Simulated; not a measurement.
Theory: DFT PBE, scalar-relativistic, plane waves, PAW. Settings: cutoff 420 eV, Γ-centred meshes spaced at most about 0.3 Å⁻¹, and about 0.25 Å⁻¹ or finer for metals (2π included), Gaussian smearing. No spin polarisation.

Temperature and zero-point effects are left out.

Two relaxed structures of Si₅O:

A.

```yaml
crystal:
  lattice:
    - [2.73288, 0.00000, 0.00000]
    - [-1.36644, 2.36675, 0.00000]
    - [0.00000, 0.00000, 11.95733]
  atoms:
    - { symbol: Si, position: [0.66667, 0.33333, 0.86991] }
    - { symbol: Si, position: [0.00000, 0.00000, 0.68105] }
    - { symbol: Si, position: [0.66667, 0.33333, 0.50000] }
    - { symbol: Si, position: [0.00000, 0.00000, 0.31895] }
    - { symbol: Si, position: [0.66667, 0.33333, 0.13009] }
    - { symbol: O, position: [0.00000, 0.00000, 0.00000] }
```

B.

```yaml
crystal:
  lattice:
    - [6.62528, 0.00000, 0.00000]
    - [-3.31264, 5.73767, 0.00000]
    - [0.00000, 0.00000, 2.60729]
  atoms:
    - { symbol: Si, position: [0.72125, 0.00000, 0.00000] }
    - { symbol: Si, position: [0.00000, 0.72125, 0.00000] }
    - { symbol: Si, position: [0.27875, 0.27875, 0.00000] }
    - { symbol: Si, position: [0.33333, 0.66667, 0.00000] }
    - { symbol: Si, position: [0.66667, 0.33333, 0.00000] }
    - { symbol: O, position: [0.00000, 0.00000, 0.00000] }
```

**Question.** Which form is favoured at zero pressure, and by what margin per atom?

**Answer.** B is lower, by 246 meV/atom. A has space group P-6m2 (No. 187), 12.9 Å³/atom and no gap on its mesh; B has space group P-62m (No. 189), 16.5 Å³/atom and no gap. Counting Si atoms around O (those within 1.25 times the shortest such distance or 1.15 times the sum of covalent radii, 1.27 where that leaves under three; the shortest distance is added where it exceeds 1.18 times the sum of covalent radii), A has O 6 from 2.2 Å and B has O 3. B holds Si–Si nets (shortest 2.41 Å); in A the shortest Si–Si distance is 2.68 Å, near bonding range too. The lower one is the more open, so pressure narrows the difference. In A, around Si on a site of symmetry 3m lie 3 O at 2.22 Å and 9 Si at 2.73–2.75 Å; Si on a second site of symmetry 3m has 12 Si at 2.68–2.75 Å; O is surrounded by 6 Si at 2.22 Å and 6 O at 2.73 Å; 1 more site not described. In B, around Si on a site of symmetry m2m lie 1 O at 1.85 Å and 2 Si at 2.41 Å; Si on a site of symmetry -6 is surrounded by 3 Si at 2.41 Å and 2 Si at 2.61 Å; O is surrounded by 3 Si at 1.85 Å. Both come from invented guesses.

Cells relaxed within their symmetry can be saddle points.
